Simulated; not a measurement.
Theory: DFT PBE, scalar-relativistic, plane waves, PAW. All cells share a 420 eV cutoff and Γ-centred k meshes spaced about 0.3 Å⁻¹ or finer (0.25 for metals, 2π included). No spin polarisation.

Relaxed forms of K3Li3P2:

Cell 1. Space group R3m (No. 160), trigonal, a = 4.379 Å, c = 44.216 Å. K on its first site is surrounded by 1 Li at 3.01 Å, 3 Li at 3.44 Å, 3 P at 3.51 Å and 6 K at 4.38 Å; K on its second site has 4 Li at 3.32–3.35 Å, 3 P at 3.35 Å, 3 Li at 3.68 Å, 3 P at 4.12 Å and 7 K at 4.25–4.38 Å; Li on its first site is surrounded by 3 P at 2.59 Å, 3 Li at 2.62 Å, 1 K at 3.01 Å and 3 K at 3.68 Å; around P on its first site lie 3 Li at 2.53 Å and 6 K at 3.25–3.35 Å; 4 more sites not described.

Cell 2. Space group R32 (No. 155), trigonal, a = 7.788 Å, c = 14.847 Å. Around K lie 2 Li at 3.11 Å, 2 P at 3.39 Å, 2 P at 3.77 Å, 4 Li at 3.84–3.94 Å and 6 K at 4.35–4.57 Å; Li has 2 P at 2.36 Å and 2 K at 3.11 Å; P has 3 Li at 2.36 Å, 3 K at 3.39 Å and 3 K at 3.77 Å.

Cell 3. Space group R-3m (No. 166), trigonal, a = 5.896 Å, c = 21.536 Å. K on a site of symmetry -3m is surrounded by 6 K at 3.67 Å, 6 P at 3.90 Å and 6 Li at 3.97 Å; K on a site of symmetry 3m is surrounded by 4 P at 3.28–3.45 Å, 3 K at 3.67 Å, 6 Li at 3.69 Å and 4 K at 4.37–4.43 Å; Li is surrounded by 2 P at 2.39 Å, 4 Li at 2.95 Å, 4 K at 3.69 Å and 2 K at 3.97 Å; P is surrounded by 3 Li at 2.39 Å, 4 K at 3.28–3.45 Å and 3 K at 3.90 Å.

Task: Order them by Kohn–Sham gap, widest first, and say which is lowest in energy.

Result: Gaps on the mesh: 1.16 eV for cell 3, 0.53 eV for cell 2, none for cell 1. Lowest in energy is cell 3; cell 1 lies 42 meV/atom higher and cell 2 lies 73 meV/atom higher. The lowest form also has the widest gap. Counting K or Li atoms around P (for each partner element, those within 1.25 times its shortest distance or 1.15 times the sum of covalent radii, where it is the nearest in units of that sum or under 1.3; a plus sign parts groups by distance over the sum of covalent radii; a slash parts the counts of unlike sites): cell 1 (R3m, 30.6 Å³/atom) has P 9/9+3; cell 2 (R32, 32.5 Å³/atom) has P 9; cell 3 (R-3m, 27.0 Å³/atom) has P 7+3.

Gaps are read on each cell's k mesh and can be smaller between its points; Kohn–Sham gaps at this level usually fall short of measured ones, and a small gap can close altogether. With atoms moved at random, cell 2 and cell 3 came back. Cell 1 had no clear such test and can be a saddle point. Some candidate types were left out of the draw beforehand, so a known form may be missing.

Wall time of the runs, where recorded: PBE cell relaxation (3 runs, 8 atoms), 48 s to 6.3 min each on one thread; PBE phonon run, 20 min on 3 threads. They ran on Arm Neoverse V2. Launch command of the longest: `dft run input.yaml --threads 3 --pin off --max-ram 7680MiB --backend cpu --events-out ev --progress --plain --runs-dir out`. The times give a sense of scale, and aren't a controlled comparison. The hosts were shared with other jobs. The program was a development build.
